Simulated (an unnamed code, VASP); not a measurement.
One calculation of CuO, two programs

The input INCAR:

```
SYSTEM = CuO
PREC = Accurate ; ENCUT = 520
EDIFF = 1E-7 ; ISMEAR = -1
SIGMA = 0.05 ; LREAL = .False.
LASPH = .True. ; NELM = 80
ALGO = Normal ; ISIF = 2
LWAVE = .False. ; LCHARG = .False.
GGA = PE ; NBANDS = 16
```

File KPOINTS:

```
Automatic mesh
0
Gamma
  10 10 10
  0 0 0
```

Contents of POSCAR:

```
CuO
1.0
    0.0000000000      2.2957995131      2.2957995131
    2.2957995131      0.0000000000      2.2957995131
    2.2957995131      2.2957995131      0.0000000000
Cu O
1 1
Direct
    0.0000000000      0.0000000000      0.0000000000
    0.2500000000      0.2500000000      0.2500000000
```

File input.yaml:

```yaml
crystal:
  lattice:
    - [0.0, 2.2957995131, 2.2957995131]
    - [2.2957995131, 0.0, 2.2957995131]
    - [2.2957995131, 2.2957995131, 0.0]
  atoms:
    - { symbol: Cu, position: [0.0, 0.0, 0.0] }
    - { symbol: O, position: [0.25, 0.25, 0.25] }
hamiltonian:
  xc: pbe
  pseudopotentials: { kind: paw }
kpoints:
  mp_grid: { grid: [10, 10, 10] }
scf:
  occupations: { method: fermi_dirac, width: 0.05 }
output:
  forces: true
  stress: true
  eigenvalues: true
```

Change from the starting cell: volume scaled by 0.96.

Alike in both runs: task single point; functional PBE; k mesh 10 × 10 × 10; occupations fermi-dirac, width 0.05 eV; no spin polarisation.

```csv
,VASP,unnamed code
version,VASP 6.6.1,unnamed code
potentials or method,"VASP PAW PBE potentials, release 64 (Cu, O)",unnamed-code PAW
plane-wave cutoff (eV),520,420
valence electrons in the cell,17,25
```

VASP gave:

| Property | Result |
| --- | --- |
| gap on the k mesh at the Fermi level (eV) | none |
| pressure (GPa) | -4.9 |

Q: Which values does the unnamed code return?

A: gap on the k mesh at the Fermi level (eV): none; pressure (GPa): -5.5.

A gap of «none» marks a metal or a gap that the smearing closes. The functional is the same, so the differences come from potentials, cutoffs and numerics. The two sets of potentials don't hold the same shells in valence.

Caveats: an odd number of electrons without spin polarisation forces a metal; a magnetic or distorted state may lie lower; the run has no spin polarisation; semilocal functionals often make such compounds metallic where correlation or magnetic order opens a gap, which also shifts bond lengths; the pressure holds a Pulay correction of +0.6 GPa for the finite cutoff (unnamed code).

Cost of the runs:

|  | VASP | unnamed code |
| --- | --- | --- |
| wall time | not given | 2.4 s |
| run on | 1 core | 2 threads |
| processor | Intel Xeon 6975P-C (Granite Rapids) | AMD EPYC (Zen 3) |
| launch command | `mpirun -np 1 vasp_std > vasp.out` | `dft run input.yaml --threads 2 --pin off --max-ram 5632MiB --backend cpu --events-out ev --progress --plain --runs-dir out` |

Each run was timed once on a shared host, so it is rough. A run may also have computed things that aren't shown. The unnamed code was a development build. These times show the scale of the cost.
